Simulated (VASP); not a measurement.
Runs of VASP 6.6.1 on HfTe2. The cell holds a slab with vacuum, 3 atoms: a = 3.982 Å, b = 3.982 Å, c = 30.562 Å, α = 90.00°, β = 90.00°, γ = 120.00°. The cell was built by a generator and needn't be a form met in nature.

| cell | k mesh | smearing | further INCAR settings | gap on the mesh (eV) | largest force (eV/Å) |
| --- | --- | --- | --- | --- | --- |
| P-3m1, 139.9 Å³/atom | 12 × 12 × 1 | gaussian 0.1 eV | ALGO = Fast; EDIFF = 1e-06; NBANDS = 18 | none | 0.03 |
| P-3m1, 140.35 Å³/atom | 12 × 12 × 1 | gaussian 0.01 eV | ALGO = Fast; EDIFF = 1e-06; NBANDS = 18 | none | 0.03 |
| P-3m1, 87.53 Å³/atom | 6 × 6 × 1 | gaussian 0.1 eV | ALGO = Fast; EDIFF = 1e-06; NBANDS = 18 | 0.10 | 0.16 |
| P-3m1, 140.35 Å³/atom | 12 × 12 × 1 | gaussian 0.1 eV | ALGO = Fast; EDIFF = 1e-06; NBANDS = 18 | none | 0.02 |
| P-3m1, 87.53 Å³/atom | 12 × 12 × 1 | gaussian 0.01 eV | ALGO = Fast; EDIFF = 1e-07; NBANDS = 18 | 0.10 | (a) |

Alike in all rows: task single point; level PBE; potentials or basis VASP PAW PBE potentials, release 64 (Hf_pv, Te); no spin polarisation; cutoff (eV) 520.

Fill in the values left out.

(a) 0.15.

Caveats: spin-orbit coupling is left out, which moves the levels of the heavy elements (some runs).

A k mesh can miss the band edges, and the runs leave out spin-orbit coupling on Hf, Te.

A gap of «none» marks a metal or a gap under the smearing width.

Run times: 5 timed runs behind this (PBE single point; inputs of 3 atoms) took 80 s to 7.8 min of wall time each (median 4.6 min), on one MPI rank of Intel Xeon Platinum 8259CL (Skylake/Cascade Lake). Launch command: `mpirun -np 1 vasp_std > vasp.out`. The hosts were shared, so the times are rough.
